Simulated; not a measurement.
The calculation used DFT PBE, scalar-relativistic, plane waves, PAW. Settings: cutoff 420 eV, Γ-centred meshes spaced at most about 0.3 Å⁻¹, and about 0.25 Å⁻¹ or finer for metals (2π included), Gaussian smearing. No spin polarisation.

All energies are static (0 K, no zero-point motion).

**Question.** Order these relaxed structures of Y₃NbO by energy, lowest first, with the energy over the lowest of them.
A.

```
Y Nb O
1.0
     6.65118    0.00000    0.00000
    -3.32559    5.76009    0.00000
     0.00000    0.00000    3.83523
Y Nb O
3 1 1
Direct
  0.50000 0.00000 0.50000
  0.00000 0.50000 0.50000
  0.50000 0.50000 0.50000
  0.00000 0.00000 0.50000
  0.00000 0.00000 0.00000
```

B.

```
Y Nb O
1.0
     3.29753    0.00000    0.00000
     0.00000    3.29753    0.00000
     0.00000    0.00000   10.25211
Y Nb O
3 1 1
Direct
  0.50000 0.50000 0.71100
  0.50000 0.50000 0.28900
  0.00000 0.00000 0.00000
  0.00000 0.00000 0.50000
  0.50000 0.50000 0.00000
```

**Answer.** B (0 meV/atom), A (912 meV/atom). Forms: B P4/mmm; A P6/mmm. Counting Nb or Y atoms around O (for each partner element, those within 1.25 times its shortest distance or 1.15 times the sum of covalent radii, where it is the nearest in units of that sum or under 1.3): B has O 4; A has O 2. Both come from invented guesses. The lowest form computed isn't among them: it has the antiperovskite type, space group Pm-3m (No. 221), 21.6 Å³/atom and lies 39 meV/atom below the best shown.

A magnetic state wasn't ruled out in cells without spin, among them P4/mmm, P6/mmm. Cells relaxed within their symmetry can be saddle points. Some types were kept out of the candidates beforehand, so the set may lack a known form.
